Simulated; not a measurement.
## A sheet of BeTe under strain

A free-standing layer, 2 atoms in a cell of 4.009 × 4.009 Å at 120° (honeycomb type), 0.00 Å between its outer nuclei, built from a prototype, its stability not tested in these runs. The program: PBE+D3(BJ), PAW, 420 eV, 9×9×1 mesh. It is strained by x per cent equally along both axes, atoms relaxed; y is the tensile stress along x per length. Symmetry keeps the layer flat. The small cell can't ripple, as a free sheet would under compression.

| x (%) | y (N/m) |
| --- | --- |
| -4.0 | -3.84 |
| -2.0 | -1.72 |
| 0.0 | 0.01 |
| 2.0 | ? |
| 4.0 | 2.51 |
| 7.0 | 3.75 |

Problem. Fit y = c1 x + c2 x² to the other rows, give the stiffness, and predict the missing row.

Solution. Least squares on the rows shown. y = 0.7989 x − 0.03825 x². The stiffness C11 + C12 is 100 c1 = 80 N/m. At x = 2.0 the fit asked for gives 1.44 N/m. The run gave 1.40 N/m, so the fit is 0.04 N/m too high, within the rms miss on the fitted rows (0.04 N/m).

Wall times with 2 atoms in the input, where recorded: PBE+D3(BJ) relaxation (5 runs), 17 to 21 s each; PBE+D3(BJ) cell relaxation, 63 s. They ran on one thread (processor not recorded). The times give a sense of scale, and aren't a controlled comparison. The program was a development build.
